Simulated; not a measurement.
Crystal: GaAs.

```xyz
2
Lattice="5.4563 0.0000 0.0000 0.0000 2.4543 2.0772 0.0000 -2.4543 2.0772" Properties=species:S:1:pos:R:3 pbc="T T T"
Ga    0.0000    0.0000    0.5733
As    0.0000    0.0000    2.8843
```

The cell was built by a generator and needn't be a form met in nature.

```yaml
Program: an electronic-structure code
Task: relaxation of cell and atoms
Functional: HF
Potentials_or_basis: built-in PAW
Cutoff: "420 eV (not typed: the program's choice for these potentials)"
k_mesh: 3 × 4 × 4
Occupations: fermi-dirac, width 0.05 eV
Spin: no spin polarisation
```

At the start: volume 27.82 Å³/atom.

Question: Where does the relaxation end?

Answer: It ends after 40 steps and the volume is 49.12 Å³/atom (+76.6 %); space group P-6m2 (No. 187, to 0.05 Å).

The path:
```tsv
step	energy change (eV)	largest force (eV/Å)	volume (Å³)
1	0.0000	12.9270	55.63
2	-2.5382	2.0357	59.71
3	-3.2756	0.8443	65.66
4	-3.5374	0.2893	72.98
5	-3.5813	0.0060	77.32
6	-3.5831	0.0004	75.83
7	-3.5831	0.0000	75.90
8	-3.5831	0.0000	75.92
9	-3.6127	0.0000	75.92
10	-3.6163	0.0008	76.98
11	-3.6173	0.0004	79.47
12	-3.6162	0.0069	83.39
13	-3.6167	0.0681	84.86
14	-3.6226	0.2084	86.67
15	-3.6697	0.4076	89.45
16	-3.8496	0.0449	92.96
17	-3.9973	0.8833	94.75
18	-4.0518	0.8879	91.58
19	-4.5626	0.9445	93.34
20	-4.8802	0.6099	93.86
21	-5.1166	0.4459	93.17
22	-5.2224	0.1884	89.68
23	-5.2719	0.8125	89.33
24	-5.3021	0.5482	85.67
25	-5.3253	0.0375	82.10
26	-5.3349	0.0329	78.55
27	-5.3386	0.0167	75.78
28	-5.3383	0.0035	76.26
29	-5.5409	0.0238	76.26
30	-5.6256	0.1687	78.12
31	-5.6599	0.0163	82.31
32	-5.6617	0.0015	86.27
33	-5.6606	0.0000	90.16
34	-5.6615	0.0000	88.75
35	-5.6612	0.0002	89.42
36	-5.6700	0.0000	89.42
37	-5.6696	0.0010	90.53
38	-5.6684	0.0019	94.37
39	-5.6671	0.0011	98.24
40	-5.6723	0.0012	98.24
```

Final structure:
```yaml
crystal:
  lattice:
    - [6.79691, 0.00000, 0.00000]
    - [0.00000, 2.04279, 3.53767]
    - [0.00000, -2.04279, 3.53767]
  atoms:
    - { symbol: Ga, position: [0.00000, 0.24948, 0.24948] }
    - { symbol: As, position: [0.00000, 0.58282, 0.58282] }
```

Caveat: the k mesh is coarse (spacing up to 0.50 Å⁻¹), so the values aren't converged, least of all with exact exchange; the volume moved by over 15 %; the plane-wave basis is chosen anew once the cell has moved, so the energies of steps on either side of that aren't comparable; the PAW data sets come from PBE, with cores solved anew for the run's functional, which leaves a small shift of forces and pressure.
